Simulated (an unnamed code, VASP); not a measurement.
# Two plane-wave programs on MgF

The input INCAR:

```
PREC = Accurate ; ENCUT = 520
EDIFF = 1E-6 ; ISMEAR = -1
SIGMA = 0.0415 ; LREAL = False
LASPH = True ; NELM = 60
ALGO = Normal ; ISIF = 2
LWAVE = False ; LCHARG = False
GGA = PE ; NBANDS = 12
```

Contents of KPOINTS:

```
regular mesh
0
Gamma
  11 11 11
```

File POSCAR:

```
MgF
1.0
    2.9730450000      0.0000000000      0.0000000000
    0.0000000000      2.9730450000      0.0000000000
    0.0000000000      0.0000000000      2.9730450000
F Mg
1 1
Direct
    0.0000000000      0.0000000000      0.0000000000
    0.5000000000      0.5000000000      0.5000000000
```

Input for the unnamed code:

```yaml
crystal:
  lattice:
    - [2.973045, 0.0, 0.0]
    - [0.0, 2.973045, 0.0]
    - [0.0, 0.0, 2.973045]
  atoms:
    - { symbol: F, position: [0.0, 0.0, 0.0] }
    - { symbol: Mg, position: [0.5, 0.5, 0.5] }
  symmetry: { tolerance: 0.0003 }
kpoints:
  mp_grid: { grid: [11, 11, 11], shift: [0, 0, 0] }
  band_path:
    path:
      - [0.0, 0.0, 0.0]
      - [0.0, 0.5, 0.0]
      - [0.5, 0.5, 0.0]
      - [0.0, 0.0, 0.0]
      - [0.5, 0.5, 0.5]
      - [0.0, 0.5, 0.0]
      - [0.5, 0.5, 0.5]
      - [0.5, 0.5, 0.0]
    npoints: 8
magnetization:
  spin_polarized: false
scf:
  occupations: { method: fermi_dirac, width: 0.0415 }
  lower_state_search: "off"
  max_iter: 200
hamiltonian:
  pseudopotentials: { kind: paw }
  xc: pbe
basis:
  ecutwfc: 420
  fft_grid_basis: typed
output:
  forces: true
  stress: true
  eigenvalues: true
  bader: true
  populations: true
  elf: true
  write_potential: true
  volumetric_format: npy
  dos:
    e_range: [-12, 8]
    de: 0.05
    projected: { site_lists: { F: [F], Mg: [Mg] } }
checkpoint:
  read: saved_state
```

Alike in both runs: task single point; functional PBE; k mesh 11 × 11 × 11; occupations fermi-dirac, width 0.0415 eV; no spin polarisation.

|  | VASP | unnamed code |
| --- | --- | --- |
| version | VASP 6.6.1 | unnamed code |
| potentials or method | VASP PAW PBE potentials, release 64 (F, Mg) | PAW plane waves |
| plane-wave cutoff (eV) | 520 | 420 |
| valence electrons in the cell | 9 | 17 |

The unnamed code gave:

| Item | Value |
| --- | --- |
| pressure (GPa) | 9.0 |

Q: What did VASP give for the same quantities?

A: Pressure (GPa): 8.6.

The two sets of potentials don't hold the same shells in valence.

Caveats: an odd number of electrons without spin polarisation forces a metal; a magnetic or distorted state may lie lower.
